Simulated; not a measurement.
A series in volume scale on Bi

Results calculated with an electronic-structure code, not measured. Plane-wave DFT, scalar-relativistic PAW made under PBE with cores redone for the functional, no dispersion; the given relaxed cell is scaled uniformly, energy at zero smearing counts from the unscaled cell, pressure at the given Fermi-Dirac smearing is positive in compression.

The cell before it is scaled or strained (space group Pm-3m, No. 221):
```
cell vectors (Å)
   3.2774     0.0000     0.0000
   0.0000     3.2774     0.0000
   0.0000     0.0000     3.2774
atoms (fractions of the cell vectors)
Bi  0.00000  0.00000  0.00000
```

Settings of every row: spin polarised no; functional PBE; wave cutoff 420 eV; smearing width 0.1 eV; k mesh 16x16x16.

Atom starting moment: 0 on all atoms.

Limits: no spin-orbit coupling, which can matter with elements this heavy; the cell comes from a prototype or a list of computed structures and needn't be the stable phase.

```
row  volume scale  V (Å³/atom)  pressure (GPa)  energy change per atom (meV)
  1          0.88       30.979            7.86                         89.67
  2          0.92       32.387               ?                             ?
  3          0.96       33.796            2.03                          7.87
  4          1.04       36.612           -1.66                          8.27
  5          1.08        38.02           -2.97                          29.4
  6          1.12       39.428              -4                         60.75
```

Question: what pressure and energy change per atom should row 2 give?

Worked fit of pressure. Take u = (V_r/V)^(2/3) − 1 with V_r = 36.612 Å³ an atom, which is twice the finite (Eulerian) strain; such expansions in the strain, on which the Birch-Murnaghan equation of state is built, carry the rest volume and the bulk modulus. The shown rows have u = 0.11782, 0.0548, 0, -0.02484, -0.0482. Least squares give pressure = −1.684 + 57.317 × u + 200.45 × u² GPa; a straight line predicts inner rows, each left out in turn, worse (root mean square 0.67 against 0.048 GPa). The rows lie off it by 0.01, -0.03, 0.02, 0.01, -0.02. The pressure vanishes at u = 0.0269, or V = 35.19 Å³ an atom, and there the bulk modulus at fixed shape and fractions is B = −V dP/dV = (2/3)(1 + u) dP/du = 46.6 GPa. The withheld row has u = 0.08518, so the fit gives −1.684 + 57.317 × (0.08518) + 200.45 × (0.08518)² = 4.65 GPa.

The calculation gave 4.61 GPa. The fit lies 0.04 GPa (0.34 % of the column's range) above it; its largest miss of a shown row is 0.03 GPa.

Worked fit of energy change per atom. Take u = (V_r/V)^(2/3) − 1 with V_r = 36.612 Å³ an atom, which is twice the finite (Eulerian) strain; such expansions in the strain, on which the Birch-Murnaghan equation of state is built, carry the rest volume and the bulk modulus. The shown rows have u = 0.11782, 0.0548, 0, -0.02484, -0.0482. Least squares give energy change per atom = 7.858 − 583.443 × u + 10833.41 × u² meV; a straight line predicts inner rows, each left out in turn, worse (root mean square 36 against 0.92 meV). The rows lie off it by 0.17, -0.55, 0.41, 0.36, -0.40 (root mean square 0.4 meV). The withheld row has u = 0.08518, so the fit gives 7.858 − 583.443 × (0.08518) + 10833.41 × (0.08518)² = 36.76 meV.

The calculation gave 36.01 meV. The fit lies 0.75 meV (2.1 % of the value, 0.92 % of the column's range) above it; its largest miss of a shown row is 0.55 meV.

Run times: 7 timed runs behind this (PBE equation of state) took 5.3 to 6.3 s of wall time each (median 5.6 s), on one thread (processor not recorded). The program was a development build.
